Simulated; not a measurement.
# How the conductance of Co/graphene/Cu changes with thickness, part 4 of 6

Wanted: T(E), the conductance and its decay constant for Co/graphene/Cu. The lower electrode is Co hcp(0001), the upper one Cu fcc(111); the barrier is graphene sheets (three sheets in the relaxed core). In the first transport cell, after relaxation, the nearest pair of electrode and barrier is Co–C at 2.95 Å, along the normal, too long for a bond, at the lower face and Cu–C at 3.15 Å, along the normal, too long for a bond, at the upper one. A gap without bonds adds to the barrier. Graphene on such metals has a near and a far binding minimum; the relaxation kept the one next to its start, and the other wasn't searched. All share a net of side 2.46 Å, which strains the lower electrode by -1.2 %, the upper one by -4.2 % and the barrier by +0.0 %, against typed lattice constants near PBE's. The first steps treat the bulk electrodes alone.

PBE+D3(BJ) DFT, plane waves, PAW files (the session's first sound run).

So far. Step 4 (Relaxation): The largest force component on a free atom ends at 0.023 eV/Å. The work functions of the outer faces are 5.04 and 4.89 eV. Step 5 (The open system: T(E)): At the Fermi level the transmission is 4.9e-5 (up) and 8.6e-5 (down), as a zone mean for one spin on this coarse mesh. At the Fermi level the layers of this cell's barrier hold from 0.012 to 0.032 states an eV and atom. In the worse lead the potential repeats within 20 meV, which the program lets pass.

### Step 6. Conductance, 27 atoms

Level of this step: PBE DFT, plane waves, PAW files; ballistic transmission by layer matching between semi-infinite leads.

The conductance needs T(E) within ten thermal energies of the Fermi level, on steps under 1.5 kT, and a finer mesh (36×36), since the current can rest on few wavevectors.

input.yaml reads:

```yaml
crystal:
  lattice:
    - [2.46, 0.0, 0.0]
    - [-1.23, 2.1304224933, 0.0]
    - [0.0, 0.0, 65.4159921703]
  atoms:
    - { symbol: Co, position: [0.0, 0.0, 0.1070074728], spin: 1.7 }
    - { symbol: Co, position: [0.33333333, 0.66666667, 0.1376210491], spin: 1.7 }
    - { symbol: Co, position: [0.0, 0.0, 0.1682346254], spin: 1.7 }
    - { symbol: Co, position: [0.33333333, 0.66666667, 0.1988482018], spin: 1.7 }
    - { symbol: Co, position: [0.0, 0.0, 0.2294617781], spin: 1.7 }
    - { symbol: Co, position: [0.33333333, 0.66666667, 0.2600753545], spin: 1.7 }
    - { symbol: Co, position: [0.0, 0.0, 0.2906889308], spin: 1.7 }
    - { symbol: Co, position: [0.33333333, 0.66666667, 0.3213025072], spin: 1.7 }
    - { symbol: Co, position: [0.0, 0.0, 0.3519160835], spin: 1.7 }
    - { symbol: Co, position: [0.33333333, 0.66666667, 0.3825296599], spin: 1.7 }
    - { symbol: Co, position: [0.0, 0.0, 0.4131432362], spin: 1.7 }
    - { symbol: Co, position: [0.33333333, 0.66666667, 0.4437568126], spin: 1.7 }
    - { symbol: Co, position: [0.0, 0.0, 0.4734575163], spin: 1.7 }
    - { symbol: C, position: [0.0, 0.0, 0.518624334] }
    - { symbol: C, position: [0.33333333, 0.66666667, 0.5186225427] }
    - { symbol: C, position: [0.0, 0.0, 0.5701003687] }
    - { symbol: C, position: [0.66666667, 0.33333333, 0.5700969757] }
    - { symbol: C, position: [0.0, 0.0, 0.6211931853] }
    - { symbol: C, position: [0.33333333, 0.66666667, 0.6211878373] }
    - { symbol: Cu, position: [0.0, 0.0, 0.669374802] }
    - { symbol: Cu, position: [0.33333333, 0.66666667, 0.7013911736] }
    - { symbol: Cu, position: [0.66666667, 0.33333333, 0.7333247325] }
    - { symbol: Cu, position: [0.0, 0.0, 0.7652582915] }
    - { symbol: Cu, position: [0.33333333, 0.66666667, 0.7971918504] }
    - { symbol: Cu, position: [0.66666667, 0.33333333, 0.8291254094] }
    - { symbol: Cu, position: [0.0, 0.0, 0.8610589683] }
    - { symbol: Cu, position: [0.33333333, 0.66666667, 0.8929925272] }
magnetization:
  spin_polarized: true
kpoints:
  mp_grid: { grid: [12, 12, 1] }
scf:
  occupations: { method: fermi_dirac, width: 0.1 }
  max_iter: 150
hamiltonian:
  xc: pbe
output:
  transmission:
    kmesh: [36, 36]
    e_range: [-0.26, 0.27]
    de: 0.0375
    leads: [[5, 7], [23, 24]]
```

Started as:

```sh
dft run input.yaml --threads 4 --pin off --max-ram 10240MiB --backend cpu --events-out ev --progress --plain --runs-dir out
```

Numbers of over 12 decimals in the logs are rounded to 6 here.

Log:

```text
[...]
Crystal: 27 atoms, lattice volume = 342.835 Å³
Basis set: ecut = 420 eV, 6477 PW (Γ)
Bands: 252, of which v1, the nominal top of the filled ones, is band 199 counted from 1 (198 counted from 0)
Symmetry: 6 space group operations
[...]
k-points: 19 of 144 (time reversal used)
[...]
Starting moments: Σ|m| = 22.1 μB on 13 of 27 sites
[...]
SCF iter   1: F=—  HF=-121148.142472 eV  |F-HF|=—  |Δ(HF+E_count)|=         —  Δρ=1.90e-1 (↑1.87e-1 ↓1.90e-1)  dr2=1.97e4  dr2_m=7.85e-1  M=16.998 μB ∫|m|=17.684 μB  β_m=0.30  ethr=3.10e-3  ⟨swp⟩=6.3  Hψ=37351  notcnv=0  defer=338
[...]
SCF iter  22: F=-121144.267903 eV  HF=-121144.267903 eV  |F-HF|=3.44e-8  |Δ(HF+E_count)|=   1.03e-9  Δρ=6.87e-7 (↑3.63e-7 ↓6.87e-7)  dr2=3.50e-8  dr2_m=3.51e-10  M=20.966 μB ∫|m|=22.955 μB  ethr=2.52e-11  ⟨swp⟩=2.4  Hψ=14224  notcnv=0
SCF 1 converged in 22 iterations: F = -121144.267903 eV  dr2 = 3.50e-8
[...]
transmission: 1296 of 12954 steps passed
transmission: 2591 of 12954 steps passed
[...]
transmission: 12954 of 12954 steps passed
SCF converged after 22 iterations
Magnetization: 20.9665 μB (208.9832 up, 188.0168 down)
Absolute magnetization: 22.9625 μB (∫|ρ↑−ρ↓|, with the PAW one-centre terms)
[...]
Per-site moments (μB) at R_I (Å): [(1.772969, 1.012742), (1.705611, 1.012742), (1.656951, 1.012742), (1.661016, 1.012742), (1.659388, 1.012742), (1.659314, 1.012742), (1.656832, 1.012742), (1.658466, 1.012742), (1.657844, 1.012742), (1.663182, 1.012742), (1.654078, 1.012742), (1.699637, 0.992752), (1.726555, 0.992752), (-0.00685832, 0.585866), (0.00904719, 0.585866), (0.000132055, 0.585866), (-0.000123955, 0.585866), [...]
Free energy (F): -121144.267903 eV
[...]
Internal energy: -121143.726859 eV  (E = F + TS)
E sigma→0 (E₀):  -121143.997381 eV
Entropy (-TS):   -0.541044 eV (-20.039 meV/atom)
Fermi energy:    12.664003 eV
[...]
--- Band table (eV; the first three rows and the last of 38) ---
  k-point 0 ↑: bands = [... 195 lower, 10.9565, 10.9677, 10.9677, 11.1020, 11.1020, 11.2374, 11.2581, 11.2581, ... 49 higher]
  k-point 1 ↑: bands = [... 195 lower, 10.9322, 10.9520, 10.9691, 10.9776, 11.0675, 11.0695, 11.1855, 11.2314, ... 49 higher]
  k-point 2 ↑: bands = [... 195 lower, 10.9229, 10.9325, 10.9476, 10.9732, 11.0432, 11.1110, 11.1990, 11.2945, ... 49 higher]
  k-point 18 ↓: bands = [... 195 lower, 13.6735, 13.6759, 13.7096, 13.7174, 13.7198, 13.7562, 13.7620, 13.7876, ... 49 higher]
--- Transmission ---
  basis      : 43 plane waves across, 51 finite elements along
  points     : 127, standing for a mesh of 36 x 36
  filling    : by the input's occupations and mesh, since the crystals that have channels conduct as metals do. If one of these is a semiconductor, that mesh has misplaced its level
[...]
filled         : 4.7 meV over the level at which it is neutral
    channels       : 5.648148e-1 up, 1.278549e0 down
    conductance    : 1.3680e15 S/m² at 300 K; may be off by some 0.0 % by where its bands' edges are placed, 2.9 % from the k-mesh, 0.0 % from the distance to neutral
    slowest decay  : 0.0207 /Å at (0.0278, 0.0000)
[...]
filled         : 0.0 meV over the level at which it is neutral
    channels       : 7.662037e-1 up, 7.662037e-1 down
[...]
slowest decay  : 0.0516 /Å at (0.1111, 0.0000)
  junction   : crystal 0 to crystal 1, 19.32 to 49.71 Å
    transmission   : 5.429431e-5 up, 1.405094e-4 down
    conductance    : 1.4128e11 S/m² at 300 K (1.1437e11 on every other point, 1.4228e11 on every other energy)
    error estimate : 0.7 % from the energy spacing and 2.9 % from band edges of the leads and from resonances (wavevectors taken as independent; lower de), 16.6 % from the k-mesh, 12.8 % from the steps of its leads' Hamiltonians or their offsets (lay more layers), 0.0 % from the distance to neutral
    resistance     : 7.0774e0 Ω µm² beyond half of each lead's own
```

The job ended after 11 min (4 threads of Arm Neoverse V1, shared host; peak memory 3.4 GiB; 36 min of CPU time).

Numbers from this step:

```
transmission at the Fermi level, spin up      : 5.43e-5
transmission at the Fermi level, spin down    : 1.41e-4
ballistic conductance of the lower lead       : 1.37e15 S/m²
ballistic conductance of the upper lead       : 1.13e15 S/m²
junction conductance                          : 1.41e11 S/m²
error estimates by source, in the log's order : 0.7, 2.9, 16.6, 12.8, 0 %
resistance-area product beyond the leads      : 7.077 Ω um²
```

Each spin. The transmission, zone mean by energy, zero at the Fermi level:

```
energy (eV)  transmission, up  transmission, down
     -0.260            5.1e-5              2.2e-4
     -0.223            5.1e-5              1.3e-4
     -0.185            5.2e-5              1.6e-4
     -0.147            5.2e-5              1.3e-4
     -0.110            5.3e-5              1.3e-4
     -0.072            5.3e-5              1.4e-4
     -0.035            5.4e-5              1.3e-4
      0.003            5.4e-5              1.4e-4
      0.040            5.5e-5              1.3e-4
      0.077            5.5e-5              1.4e-4
      0.115            5.4e-5              1.5e-4
      0.152            5.5e-5              1.1e-4
      0.190            5.4e-5              1.0e-4
      0.228            5.3e-5              9.7e-5
      0.265            5.4e-5              9.7e-5
```

Each spin. Open channels, zone mean against energy, zero at the Fermi level:

| energy (eV) | lower lead, up | upper lead, up | lower lead, down | upper lead, down |
| --- | --- | --- | --- | --- |
| -0.260 | 0.509 | 0.738 | 1.28 | 0.738 |
| -0.223 | 0.514 | 0.738 | 1.29 | 0.738 |
| -0.185 | 0.532 | 0.748 | 1.31 | 0.748 |
| -0.147 | 0.532 | 0.762 | 1.30 | 0.762 |
| -0.110 | 0.532 | 0.762 | 1.32 | 0.762 |
| -0.072 | 0.542 | 0.771 | 1.33 | 0.771 |
| -0.035 | 0.569 | 0.766 | 1.31 | 0.766 |
| 0.003 | 0.565 | 0.766 | 1.28 | 0.766 |
| 0.040 | 0.556 | 0.766 | 1.29 | 0.766 |
| 0.077 | 0.574 | 0.771 | 1.31 | 0.771 |
| 0.115 | 0.574 | 0.780 | 1.33 | 0.780 |
| 0.152 | 0.593 | 0.771 | 1.26 | 0.771 |
| 0.190 | 0.593 | 0.771 | 1.26 | 0.771 |
| 0.228 | 0.597 | 0.771 | 1.25 | 0.771 |
| 0.265 | 0.616 | 0.771 | 1.27 | 0.771 |

Transmission over k1 and k2. At 0.0025 eV from the Fermi level, spin up.

Values in units of 1e-4, 12 rows by 16 columns, each cell a mean:
```
0.0 0.0 0.0 0.1 0.1 0.1 0.1 0.0 0.0 0.0 0.0 0.0 0.0 0.0 0.0 0.0
0.0 0.1 0.3 0.5 0.6 0.6 0.6 0.4 0.2 0.1 0.0 0.0 0.0 0.0 0.0 0.0
0.0 0.2 0.5 0.7 0.9 1.1 1.1 1.0 0.7 0.5 0.2 0.0 0.0 0.0 0.0 0.0
0.0 0.2 0.6 0.9 1.4 2.1 2.5 2.3 1.7 1.1 0.7 0.3 0.0 0.0 0.0 0.0
0.0 0.2 0.6 1.0 1.7 3.0 1.8 1.2 1.9 2.6 1.5 0.8 0.4 0.1 0.0 0.0
0.0 0.1 0.4 0.7 1.4 2.8 0.8 0.0 0.0 1.1 2.5 1.4 0.7 0.4 0.1 0.0
0.0 0.0 0.1 0.5 0.9 1.7 2.7 0.8 0.0 0.0 2.7 2.1 1.1 0.6 0.3 0.0
0.0 0.0 0.0 0.1 0.5 0.9 1.5 2.6 2.2 2.3 3.0 2.2 1.2 0.8 0.4 0.0
0.0 0.0 0.0 0.0 0.0 0.4 0.7 1.1 1.5 1.9 1.8 1.5 1.0 0.7 0.4 0.0
0.0 0.0 0.0 0.0 0.0 0.0 0.2 0.5 0.7 0.8 0.9 0.9 0.7 0.5 0.3 0.0
0.0 0.0 0.0 0.0 0.0 0.0 0.0 0.1 0.2 0.3 0.4 0.4 0.4 0.3 0.1 0.0
0.0 0.0 0.0 0.0 0.0 0.0 0.0 0.0 0.0 0.0 0.0 0.0 0.0 0.0 0.0 0.0
```
Columns: k1 (b1) from -0.5 to 0.472; rows upwards: k2 (b2) from -0.5 to 0.472.

Transmission over k1 and k2. At 0.0025 eV from the Fermi level, spin dn; zeros and values more than six decades under the largest are shown at that floor.

log10 of the mean of each cell; the least values stand at a floor. Values, 12 rows by 16 columns:
```
-4.1 -4.8 -5.1 -5.7 -6.4 -5.9 -5.5 -4.7 -4.3 -4.1 -6.9 -8.6 -8.6 -8.6 -7.0 -4.3
-5.3 -5.0 -6.1 -6.0 -4.4 -4.0 -4.4 -5.9 -5.4 -5.0 -5.6 -7.0 -8.6 -8.6 -8.6 -8.6
-6.0 -5.8 -5.9 -5.5 -3.8 -3.4 -3.1 -3.8 -4.2 -5.6 -5.8 -6.2 -7.7 -8.6 -8.6 -8.6
-5.9 -6.4 -4.0 -4.2 -3.3 -3.3 -3.3 -3.2 -3.3 -3.5 -4.1 -4.5 -6.1 -6.1 -8.6 -8.6
-4.5 -5.5 -4.4 -4.4 -3.0 -3.1 -3.2 -3.4 -3.3 -3.1 -3.1 -3.9 -5.8 -5.4 -4.6 -4.4
-4.1 -4.9 -6.2 -4.7 -3.4 -3.1 -3.6 -8.6 -8.6 -3.5 -3.2 -3.4 -4.2 -6.1 -4.8 -4.1
-3.9 -4.2 -5.1 -6.0 -3.9 -3.3 -3.1 -3.6 -8.6 -8.6 -3.1 -3.3 -3.5 -4.7 -5.6 -4.7
-5.8 -6.6 -5.6 -5.7 -4.4 -3.6 -3.1 -3.2 -3.2 -3.1 -3.1 -3.4 -3.0 -4.0 -4.9 -5.5
-6.7 -8.6 -8.6 -6.5 -6.5 -4.5 -4.2 -3.7 -3.4 -3.2 -3.0 -3.3 -3.7 -4.1 -5.0 -6.3
-6.2 -8.6 -8.6 -8.6 -6.9 -5.8 -5.6 -6.0 -5.2 -4.3 -4.2 -4.0 -5.5 -6.3 -5.7 -5.6
-4.5 -8.6 -8.6 -8.6 -8.6 -6.4 -4.6 -4.6 -5.5 -5.7 -4.8 -4.6 -6.0 -5.7 -5.4 -4.8
-3.9 -4.3 -5.9 -6.5 -7.0 -6.1 -4.3 -4.0 -4.2 -4.3 -5.5 -6.1 -6.1 -5.5 -4.4 -4.2
```
Columns: k1 (b1) from -0.5 to 0.472; rows upwards: k2 (b2) from -0.5 to 0.472.

G = 1.4e11 S/m² (1/G = 7.08 Ω µm²). The largest error estimate is 17 %, from the mesh across the current. In the worse lead the potential repeats within 20 meV, which the program lets pass, though it still puts 13 % of error on the junction's conductance through them. By hand, Landauer's formula with T at one energy: G = (e²/h) ΣT / A = 3.874e-5 S × 1.9e-4 / 5.241 Å² = 1.4e11 S/m², with T summed over both spins. The printed value averages T over the Fermi window and is 0.98 times this.

(Part 4 of 6 ends here.)

[Logs are printed without paths, hosts, clocks, repeated set-up lines and the standing remarks that a program may print on its own settings, such as how far it seeks lower states.]

[Hosts, paths, dates, database ids (printed as entryN), source tags and the programs' standing remarks are cut or masked in the printed files.]
